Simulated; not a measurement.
Steps from a short run of molecular dynamics on a 1×1×1 supercell (4 atoms) of CSi (ordering on diamond), relaxed with r2SCAN; forces from PBEsol in a PAW code, 6×6×6 mesh, Fermi-Dirac smearing of 0.086 eV, Langevin thermostat and barostat (NPT), set at 1000 K. Spin polarisation is off, nuclei are classical, and the run is far too short for thermal averages. The structure comes from a prototype and may be hypothetical.

Task: At 12 fs the positions in Å are
```
cell (Å): 1.266 0.731 7.175; -1.266 0.731 7.175; 0.000 -1.462 7.175
C   -0.031   0.014   3.664
Si   0.017   0.013  15.647
C   -0.049   0.015  17.787
Si   0.065  -0.077   5.903
```
What are the forces, and how far does the free energy (smearing included) lie above that of step 0, with the atoms on their sites?

Result: 38.9 meV an atom; forces in eV/Å:
```
cell (Å), as above: 1.266 0.731 7.175; -1.266 0.731 7.175; 0.000 -1.462 7.175
C   -0.608  -0.102   1.688
Si  -0.109   0.031  -0.736
C    0.815  -0.013  -1.252
Si  -0.098   0.084   0.300
```

Task: At 78 fs the positions in Å are
```
cell (Å): 1.263 0.729 7.158; -1.263 0.729 7.158; 0.000 -1.459 7.158
C    0.186  -0.150   3.804
Si   0.273  -0.183  15.577
C    0.138  -0.108  17.674
Si   0.466  -0.503   5.770
```
What are the forces, and how far does the free energy (smearing included) lie above that of step 0, with the atoms on their sites?

Result: 76.8 meV an atom; forces in eV/Å:
```
cell (Å), as above: 1.263 0.729 7.158; -1.263 0.729 7.158; 0.000 -1.459 7.158
C   -0.905   0.884  -1.163
Si  -0.311   0.151   0.263
C    1.596  -1.636   0.182
Si  -0.380   0.600   0.718
```

Run time: the PBEsol dynamics run behind this (4 atoms in its input) needed 37 s of wall time on 4 threads of Arm Neoverse V2, with a peak memory of 0.42 GiB. The command was `dft run input.yaml --threads 4 --pin off --max-ram 3686MiB --backend cpu --events-out ev --progress --plain --runs-dir out`. The host was shared, so the time is rough. The program was a development build.
